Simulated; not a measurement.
All numbers below come from an electronic-structure code, DFT PBE, scalar-relativistic, plane waves, PAW. All cells share a 420 eV cutoff and Γ-centred k meshes spaced at most about 0.3 Å⁻¹ (about 0.25 or finer for metals, 2π included). No spin polarisation.

These are static total energies at zero pressure.

Problem. Order these relaxed structures of Ga2GeSe2 by energy, lowest first, with the energy over the lowest of them.
A.

Space group Pmmm (No. 47). a = 4.847 Å, b = 5.309 Å, c = 5.606 Å, α = 90.00°, β = 90.00°, γ = 90.00°
| atom | site | symmetry | x | y | z |
| --- | --- | --- | --- | --- | --- |
| Ga | 2p | m2m | 0.5000 | 0.2495 | 0.5000 |
| Ge | 1b | mmm | 0.5000 | 0.0000 | 0.0000 |
| Se | 2q | mm2 | 0.0000 | 0.0000 | 0.2523 |

B.

Space group P-3m1 (No. 164). a = 3.895 Å, b = 3.895 Å, c = 20.978 Å, α = 90.00°, β = 90.00°, γ = 120.00°
```tsv
atom	site	symmetry	x	y	z
Ga	2d	3m.	0.6667	0.3333	0.6387
Ga	2c	3m.	0.0000	0.0000	0.0587
Ge	2d	3m.	0.3333	0.6667	0.4787
Se	2c	3m.	0.0000	0.0000	0.3076
Se	2d	3m.	0.6667	0.3333	0.8873
```

C.

Space group I4/mmm (No. 139). a = 5.210 Å, b = 5.210 Å, c = 8.047 Å, α = 90.00°, β = 90.00°, γ = 90.00°
```tsv
atom	site	symmetry	x	y	z
Ga	4e	4mm	0.0000	0.0000	0.3445
Ge	2a	4/mmm	0.0000	0.0000	0.0000
Se	4d	-4m2	0.0000	0.5000	0.2500
```

Solution. B (0 meV/atom), C (446 meV/atom), A (677 meV/atom). Counting Ge or Se atoms around Ga (for each partner element, those within 1.25 times its shortest distance or 1.15 times the sum of covalent radii, where it is the nearest in units of that sum or under 1.3; the shortest distance is added where it exceeds 1.18 times the sum of covalent radii; a slash parts the counts of unlike sites): B has Ga 3/4; C has Ga 5; A has Ga 6 from 3.1 Å. B holds Ge–Ge nets (shortest 2.42 Å) (bonds between like non-metal atoms; other contacts aren't counted). All come from invented guesses.

Weakly bound directions are ill-defined at this level, which has no dispersion term (P-3m1), and this can change margins and order among such cells. Cells relaxed within their symmetry can be saddle points. Some types were kept out of the candidates beforehand, so the set may lack a known form.
